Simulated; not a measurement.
Method: DFT PBE, scalar-relativistic, plane waves, PAW. Cutoff 420 eV, Γ-centred meshes of about 0.25 Å⁻¹ or finer for metals and 0.3 Å⁻¹ for insulators (2π included), Gaussian smearing. No spin polarisation.

All energies are static (0 K, no zero-point motion).

Compare these two cells of MgZr4N2, each relaxed at this level.

A.

```
Mg Zr N
1.0
     3.27366    0.00000    0.00000
    -1.63683    2.83508    0.00000
     0.00000    0.00000   13.07711
Mg Zr N
1 4 2
Direct
  0.00000 0.00000 0.00000
  0.66667 0.33333 0.79764
  0.33333 0.66667 0.60514
  0.33333 0.66667 0.20236
  0.66667 0.33333 0.39486
  0.00000 0.00000 0.70041
  0.00000 0.00000 0.29960
```

B.

```
Mg Zr N
1.0
     3.28464    0.00000    0.00000
    -1.64232    2.84459    0.00000
     0.00000    0.00000   26.03368
Mg Zr N
2 8 4
Direct
  0.66667 0.33333 0.75000
  0.33333 0.66667 0.25000
  0.00000 0.00000 0.85217
  0.66667 0.33333 0.94765
  0.00000 0.00000 0.14783
  0.33333 0.66667 0.05235
  0.00000 0.00000 0.64783
  0.66667 0.33333 0.55235
  0.00000 0.00000 0.35217
  0.33333 0.66667 0.44765
  0.33333 0.66667 0.89734
  0.66667 0.33333 0.10266
  0.33333 0.66667 0.60266
  0.66667 0.33333 0.39734
```

Question: Which would you expect to be lower, and how large is the difference?

Answer: B is lower, by 15 meV/atom. A has space group P-3m1 (No. 164), 17.3 Å³/atom and no gap on its mesh; B has space group P6_3/mmc (No. 194), 17.4 Å³/atom and no gap. In A, Mg is surrounded by 6 Zr at 3.25 Å and 6 Mg at 3.27 Å; around Zr on its first site lie 3 N at 2.28 Å, 9 Zr at 3.15–3.27 Å and 3 Mg at 3.25 Å; N is surrounded by 6 Zr at 2.26–2.28 Å; 1 more site not described. In B, Mg is surrounded by 6 Zr at 3.27 Å and 6 Mg at 3.28 Å; Zr on its first site has 3 N at 2.23 Å, 9 Zr at 3.13–3.28 Å and 3 Mg at 3.27 Å; around N lie 6 Zr at 2.23–2.30 Å; 1 more site not described. Both come from trial cells of a structure search.

The k mesh leaves some 4 meV/atom of noise in the energy of each metallic cell. Trial moments fell under 0.15 μB along the way in P-3m1 and P6_3/mmc; another start might hold them. With atoms moved at random, B ended within 5 meV/atom of its own energy, in a cell of lower symmetry. With atoms moved at random, A came back.

Wall times with 7 to 14 atoms in the input, where recorded: PBE single point (2 runs), 21 to 38 s each; PBE cell relaxation (2 runs), 2.6 to 6.7 min each. They ran on one thread of Arm Neoverse V2. Launch command: `dft run input.yaml --threads 1 --pin off --max-ram 2560MiB --backend cpu --events-out ev --progress --plain --runs-dir out`. The times give a sense of scale, and aren't a controlled comparison. The hosts were shared with other jobs. The program was a development build.
